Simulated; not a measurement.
This SiBN₂ structure is the end of a relaxation. The cell was found from a proposed guess, not taken from experiment.

These are results of an electronic-structure code, DFT PBE, scalar-relativistic, plane waves, PAW, not measurements. Cutoff 420 eV, Γ-centred mesh, Gaussian smearing, no spin polarisation.

```
Si B N
1.0
     2.69193    0.00000    0.00000
    -1.34597    2.33128    0.00000
     0.00000    0.00000   16.17283
Si B N
2 2 4
Direct
  0.00000 0.00000 0.07531
  0.00000 0.00000 0.92469
  0.33333 0.66667 0.37242
  0.66667 0.33333 0.62758
  0.66667 0.33333 0.37241
  0.33333 0.66667 0.62759
  0.33333 0.66667 0.11658
  0.66667 0.33333 0.88342
```

The zero of energy is the elements' standard structures at the same level (N₂ as a molecule); no fitted shifts are applied.

Task: Find its symmetry and describe it.

Result: P-3m1 (No. 164). Conventional cell: a = 2.692 Å, c = 16.173 Å. Si is surrounded by 3 N at 1.69 Å and 1 Si at 2.44 Å; B is surrounded by 3 N at 1.55 Å; around N on its first site lie 3 B at 1.55 Å; around N on its second site lie 3 Si at 1.69 Å.

Task: How far does it lie from the elements in energy?

Result: −0.690 eV/atom. It lies below the elements, which doesn't yet make it stable against other compounds or structures.

Task: Is it a metal?

Result: No, the gap on the 12×12×2 mesh is 0.68 eV.

The last run used a 12×12×2 mesh (in the run's order of axes) for its 8-atom cell and Gaussian smearing of 0.02 eV. Weakly bound directions are ill-defined at this level, which has no dispersion term. Kohn–Sham gaps at this level usually fall short of measured ones. A later test with randomly moved atoms came back to the same energy, though modes that don't fit the test's cell weren't probed.

Time and hardware: 3 of the runs behind this (PBE cell relaxation; inputs of 8 atoms) needed 16 s to 2.5 min of wall time each, on one thread of Arm Neoverse V1. Launch command: `dft run input.yaml --threads 1 --pin off --max-ram 2560MiB --backend cpu --events-out ev --progress --plain --runs-dir out`. The hosts were shared with other jobs. The program was a development build.
